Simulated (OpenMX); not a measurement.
The system is CuO.

```xyz
2
Lattice="0.0000 2.3273 2.3273 2.3273 0.0000 2.3273 2.3273 2.3273 0.0000" Properties=species:S:1:pos:R:3 pbc="T T T"
Cu    0.0000    0.0000    0.0000
O     1.1636    1.1636    1.1636
```

Measurements of this composition are mostly on another form, of space group No. 15.

Base run:

| Item | Value |
| --- | --- |
| Program | OpenMX 3.8.5 |
| Functional | PBE |
| Potentials or basis | OpenMX 2013 PBE set, Cu6.0H-s2p2d1, O6.0-s2p2, grid cutoff 500 Ry |
| k mesh | 11 × 11 × 11 |
| Occupations | fermi-dirac, width 0.05 eV |
| Spin | no spin polarisation |

Its results: pressure -9.0 GPa.

The run is repeated on the same cell with these changes: potentials or basis from OpenMX 2013 PBE set, Cu6.0H-s2p2d1, O6.0-s2p2, grid cutoff 500 Ry to OpenMX 2013 PBE set, Cu6.0H-s3p2d2, O6.0-s2p2d1, grid cutoff 500 Ry. What comes out?

Pressure -7.1 GPa.

Caveats: the basis of atomic orbitals isn't converged, which shifts pressures, moduli and gaps; an odd number of electrons without spin polarisation forces a metal; a magnetic or distorted state may lie lower; the run has no spin polarisation; the transition metal has a single d function, too few for pressures, volumes and moments (some runs).

Run times: of two timed runs behind this (PBE band structure; inputs of 2 atoms), the shorter took 42 s of wall time and the longer 86 s, on one thread of Arm Neoverse V1 or Intel Xeon 6975P-C (Granite Rapids). Launch command: `openmx CuO.dat -nt 1 > CuO.std`. The hosts were shared with other jobs, which can slow a run.
